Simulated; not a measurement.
Level of theory: DFT PBE, scalar-relativistic, plane waves, PAW. Settings: cutoff 420 eV, Γ-centred meshes spaced at most about 0.3 Å⁻¹, and about 0.25 Å⁻¹ or finer for metals (2π included), Gaussian smearing. No spin polarisation.

Temperature and zero-point effects are left out.

Two relaxed structures of Ta2SiN2:

A.

```cif
data_structure
_symmetry_space_group_name_H-M 'P6_3/mmc'
_symmetry_Int_Tables_number 194
_cell_length_a 3.4820
_cell_length_b 3.4820
_cell_length_c 12.7758
_cell_angle_alpha 90.000
_cell_angle_beta 90.000
_cell_angle_gamma 120.000
_cell_volume 134.14
loop_
_atom_site_label
_atom_site_type_symbol
_atom_site_symmetry_multiplicity
_atom_site_Wyckoff_symbol
_atom_site_fract_x
_atom_site_fract_y
_atom_site_fract_z
_atom_site_occupancy
Ta1 Ta 4 f 0.33333 0.66667 0.89327 1
Si1 Si 2 b 0.00000 0.00000 0.25000 1
N1 N 4 f 0.33333 0.66667 0.06509 1
```

B.

```cif
data_structure
_symmetry_space_group_name_H-M 'I4/mmm'
_symmetry_Int_Tables_number 139
_cell_length_a 3.5045
_cell_length_b 3.5045
_cell_length_c 10.8670
_cell_angle_alpha 90.000
_cell_angle_beta 90.000
_cell_angle_gamma 90.000
_cell_volume 133.46
loop_
_atom_site_label
_atom_site_type_symbol
_atom_site_symmetry_multiplicity
_atom_site_Wyckoff_symbol
_atom_site_fract_x
_atom_site_fract_y
_atom_site_fract_z
_atom_site_occupancy
Ta1 Ta 4 e 0.50000 0.50000 0.14774 1
Si1 Si 2 a 0.00000 0.00000 0.00000 1
N1 N 4 d 0.00000 0.50000 0.25000 1
```

Question: Which is lower in energy, and by how much?

Answer: A is lower, by 120 meV/atom. A has space group P6_3/mmc (No. 194), 13.4 Å³/atom and no gap on its mesh; B has the ThCr2Si2 type, space group I4/mmm (No. 139), 13.3 Å³/atom and no gap. The shortest distance is 2.08 Å (Ta–N) in A and 2.07 Å (Ta–N) in B. In A, around Ta lie 4 N at 2.08–2.20 Å and 3 Si at 2.72 Å; Si has 6 Ta at 2.72 Å and 6 N at 3.10 Å; around N lie 4 Ta at 2.08–2.20 Å, 3 N at 2.61 Å and 3 Si at 3.10 Å. In B, around Ta lie 4 N at 2.07 Å and 4 Si at 2.95 Å; around Si lie 8 Ta at 2.95 Å and 8 N at 3.23 Å; around N lie 4 Ta at 2.07 Å, 4 N at 2.48 Å and 4 Si at 3.23 Å. Both come from invented guesses.

These runs have no spin–orbit coupling, which can matter for Ta. Cells relaxed within their symmetry can be saddle points.
